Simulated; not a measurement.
## Mg3BH3O6: Electric field gradients

The cell is a Materials Project structure (computed, not necessarily an observed phase) whose atoms were relaxed with PBE, the cell held.

Space group P6_3/m (No. 176); a = 9.1164, c = 3.2062 Å, γ = 120.00°.

| site | Wyckoff | site symmetry | x | y | z |
| --- | --- | --- | --- | --- | --- |
| Mg | 6h | m.. | 0.6236 | 0.6571 | 0.7500 |
| B | 2c | -6.. | 0.3333 | 0.6667 | 0.2500 |
| H | 6h | m.. | 0.1679 | 0.1716 | 0.7500 |
| O15 | 6h | m.. | 0.3987 | 0.8423 | 0.2500 |
| O17 | 6h | m.. | 0.9149 | 0.2069 | 0.2500 |

One atom of each set is listed.

All values are calculated (DFT, r2SCAN, plane waves and PAW, scalar-relativistic, 500 eV cutoff, Γ-centred 3×3×7 k-points, Fermi–Dirac smearing 0.02 eV), not measured.

V_zz is the principal component of the electric field gradient with the largest magnitude, η = (V_xx − V_yy)/V_zz and C_Q = eQV_zz/h.

²⁵Mg: I = 5/2, Q = 199.4 mb; B-11: I = 3/2, Q = 40.59 mb; H-2: I = 1, Q = 2.858 mb; O-17: I = 5/2, Q = -25.58 mb. Quadrupole moments are those of Pyykkö's year-2017 table.

Q: Give the quadrupolar parameters of the distinct sites.

A: 

```
site  atoms                         first shell  V_zz (10²¹ V/m²)     η  C_Q (MHz)
  Mg      6                  6 O at 2.08–2.17 Å              0.71  0.25       3.43
   B      2                       3 O at 1.40 Å              2.81  0.00       2.75
   H      6   1 O at 0.97 Å; also 2 O at 2.32 Å              4.28  0.00      0.296
 O15      6  1 B at 1.40 Å, 3 Mg at 2.12–2.17 Å             -7.15  0.82       4.42
 O17      6  1 H at 0.97 Å, 3 Mg at 2.08–2.11 Å             13.96  0.00      -8.64
```

An axis of threefold or higher order runs through B, so V_zz lies along it and η is zero. At H V_zz points along its bond to O (within 2°). At O17 V_zz points along its shortest bond, to H (within 3°).

At this cell the r2SCAN pressure is -5 GPa, so with r2SCAN the cell would shrink if it were relaxed. The entry's cell may itself be off. The largest force is 0.4 eV/Å, so the atoms aren't at the calculated equilibrium and relaxing them would move these values.

The run took 38 s of wall time (36 s of CPU time) and 1.2 GiB at its peak, on 1 thread of Intel Xeon Platinum 8488C (Sapphire Rapids) (x86_64; 16 cores open to the job, memory cap 2.5 GiB, no GPU), a shared host with a load of 0.3 a core.
